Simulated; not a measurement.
Computed with DFT PBE, scalar-relativistic, plane waves, PAW. Settings: cutoff 420 eV, Γ-centred meshes spaced at most about 0.3 Å⁻¹, and about 0.25 Å⁻¹ or finer for metals (2π included), Gaussian smearing. No spin polarisation in the final relaxations.

Temperature and zero-point effects are left out.

Two relaxed structures of Mg3ZnTe:

A.

```
Mg Zn Te
1.0
     6.14089    0.00000    0.00000
    -3.07044    5.31816    0.00000
     0.00000    0.00000    5.63413
Mg Zn Te
3 1 1
Direct
  0.50000 0.00000 0.00000
  0.00000 0.50000 0.00000
  0.50000 0.50000 0.00000
  0.00000 0.00000 0.50000
  0.00000 0.00000 0.00000
```

B.

```
Mg Zn Te
1.0
     5.51992    0.00000    0.00000
     0.00000    5.51992    0.00000
     0.00000    0.00000    5.51992
Mg Zn Te
3 1 1
Direct
  0.00000 0.50000 0.50000
  0.50000 0.00000 0.50000
  0.50000 0.50000 0.00000
  0.00000 0.00000 0.00000
  0.50000 0.50000 0.50000
```

Question: Which is lower in energy, and by how much?

Answer: A is lower, by 127 meV/atom. A has space group P6/mmm (No. 191), 36.8 Å³/atom and no gap on its mesh; B has the antiperovskite type, space group Pm-3m (No. 221), 33.6 Å³/atom and no gap. Counting Mg or Zn atoms around Te (for each partner element, those within 1.25 times its shortest distance or 1.15 times the sum of covalent radii, where it is the nearest in units of that sum or under 1.3), A has Te 8 and B has Te 6. The lower one is the more open, so pressure narrows the difference. Even the lower one lies +0.31 eV/atom against the reference forms of the elements (uncorrected), so neither is stable at this level. Both come from invented guesses. A third cell relaxed alike, in Pm-3m, lies 280 meV/atom below the lower of the two.

These runs have no spin–orbit coupling, which can matter for Te. Cells relaxed within their symmetry can be saddle points.

Cost: 3 of the runs behind this (PBE cell relaxation; inputs of 5 atoms) took 29 to 49 s of wall time each, on one thread of Arm Neoverse V2. Launch command: `dft run input.yaml --threads 1 --pin off --max-ram 2560MiB --backend cpu --events-out ev --progress --plain --runs-dir out`. The hosts were shared, and the program was a development build.
